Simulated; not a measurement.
Computed with DFT PBE, scalar-relativistic, plane waves, PAW. All cells share a 420 eV cutoff and Γ-centred k meshes spaced at most about 0.3 Å⁻¹ (about 0.25 or finer for metals, 2π included). No spin polarisation.

Temperature and zero-point effects are left out.

Problem. Order these relaxed structures of Be₄ZnSe by energy, lowest first, with the energy over the lowest of them.
A.

```xyz
6
Lattice="3.3674 0.0000 0.0000 0.0000 3.5642 0.0000 0.0000 0.0000 6.3581" Properties=species:S:1:pos:R:3 pbc="T T T"
Be    0.0000    1.7821    1.7267
Be    1.6837    1.7821    3.0985
Be    1.6837    0.0000    1.5496
Be    0.0000    1.7821    4.7634
Zn    0.0000    0.0000    3.2673
Se    0.0000    0.0000    6.2581
```

B.

```xyz
6
Lattice="3.7636 0.0000 0.0000 -1.8818 3.2594 0.0000 0.0000 0.0000 6.7546" Properties=species:S:1:pos:R:3 pbc="T T T"
Be    0.0000    2.1729    3.3773
Be    0.0000    2.1729    0.0000
Be    0.0000    0.0000    2.3843
Be    0.0000    0.0000    4.3704
Zn    1.8818    1.0865    3.3773
Se    0.0000    0.0000    0.0000
```

C.

```xyz
6
Lattice="4.2237 0.0000 0.0000 -2.1118 3.6578 0.0000 0.0000 0.0000 5.6501" Properties=species:S:1:pos:R:3 pbc="T T T"
Be    1.0578    1.8278    0.0454
Be    2.1118    0.0022    0.0454
Be    3.1659    1.8278    0.0454
Be    0.0000    0.0000    5.6231
Zn    0.0000    0.0000    3.3180
Se    2.1118    1.2193    2.2705
```

Solution. B (0 meV/atom), A (25 meV/atom), C (77 meV/atom). Forms: B P-6m2; A Pmm2; C P3m1. Counting Be or Zn atoms around Se (for each partner element, those within 1.25 times its shortest distance or 1.15 times the sum of covalent radii, where it is the nearest in units of that sum or under 1.3): B has Se 5; A has Se 8; C has Se 6. All come from invented guesses. The lowest form computed isn't among them: it has space group Cm (No. 8), 13.2 Å³/atom and lies 142 meV/atom below the best shown. Even the lowest of the cells shown lies +0.19 eV/atom against the elements.

The k mesh leaves some 4 meV/atom of noise in the energy of each metallic cell. Cells relaxed within their symmetry can be saddle points. Some types were kept out of the candidates beforehand, so the set may lack a known form.
